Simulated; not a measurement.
The calculation used DFT PBE, scalar-relativistic, plane waves, PAW. Settings: cutoff 420 eV, Γ-centred meshes spaced at most about 0.3 Å⁻¹, and about 0.25 Å⁻¹ or finer for metals (2π included), Gaussian smearing. No spin polarisation.

Each guess is relaxed in cell and atoms at zero pressure, on a coarse mesh first where it starts far from rest and then on a converged one. The steps can't lower the symmetry of the start, but it can rise. Energies are static (0 K, no zero-point motion).

Two unrelaxed guesses for InSe5:

A.

```cif
data_structure
_symmetry_space_group_name_H-M 'P-62m'
_symmetry_Int_Tables_number 189
_cell_length_a 6.2487
_cell_length_b 6.2487
_cell_length_c 5.7654
_cell_angle_alpha 90.000
_cell_angle_beta 90.000
_cell_angle_gamma 120.000
_cell_volume 194.96
loop_
_atom_site_label
_atom_site_type_symbol
_atom_site_symmetry_multiplicity
_atom_site_Wyckoff_symbol
_atom_site_fract_x
_atom_site_fract_y
_atom_site_fract_z
_atom_site_occupancy
In1 In 1 a 0.00000 0.00000 0.00000 1
Se1 Se 2 c 0.66667 0.33333 0.00000 1
Se2 Se 3 g 0.31942 0.00000 0.50000 1
```

B.

```cif
data_structure
_symmetry_space_group_name_H-M 'P6/mmm'
_symmetry_Int_Tables_number 191
_cell_length_a 6.2286
_cell_length_b 6.2286
_cell_length_c 5.1036
_cell_angle_alpha 90.000
_cell_angle_beta 90.000
_cell_angle_gamma 120.000
_cell_volume 171.47
loop_
_atom_site_label
_atom_site_type_symbol
_atom_site_symmetry_multiplicity
_atom_site_Wyckoff_symbol
_atom_site_fract_x
_atom_site_fract_y
_atom_site_fract_z
_atom_site_occupancy
In1 In 1 a 0.00000 0.00000 0.00000 1
Se1 Se 2 c 0.33333 0.66667 0.00000 1
Se2 Se 3 g 0.50000 0.00000 0.50000 1
```

Question: Where do they end, and which end is lower?

Answer: A ends lower, by 59 meV/atom. A: P-62m at 32.5 Å³/atom → P-62m at 23.8 Å³/atom; B: P6/mmm at 28.6 Å³/atom → P6/mmm at 27.1 Å³/atom. Counting Se atoms around In (those within 1.25 times the shortest such distance or 1.15 times the sum of covalent radii, 1.27 where that leaves under three; the shortest distance is added where it exceeds 1.18 times the sum of covalent radii), the end of A has In 6 and the end of B has In 18 from 4.0 Å. End of A. Conventional cell: a = 6.578 Å, c = 3.812 Å. Around In lie 6 Se at 3.02 Å; Se on a site of symmetry -6 is surrounded by 6 Se at 2.85 Å; Se on a site of symmetry m2m is surrounded by 4 Se at 2.85 Å and 2 In at 3.02 Å. End of B. Conventional cell: a = 7.174 Å, c = 3.651 Å. Around In lie 2 In at 3.65 Å and 18 Se at 4.02–4.14 Å; Se on a site of symmetry -6m2 is surrounded by 6 Se at 2.76 Å, 2 Se at 3.65 Å, 3 Se at 4.14 Å and 3 In at 4.14 Å; around Se on a site of symmetry mmm lie 4 Se at 2.76 Å, 6 Se at 3.59–3.65 Å and 4 In at 4.02 Å.

Ends held by symmetry can be saddle points. Even the lowest of the cells shown lies +0.17 eV/atom against the elements. In P-62m, P6/mmm an odd number of electrons in the primitive cell allows no gap without spin; a larger cell or a magnetic state could open one. Some structure types and database cells were kept out of the candidates from the start, so a known form may be missing.
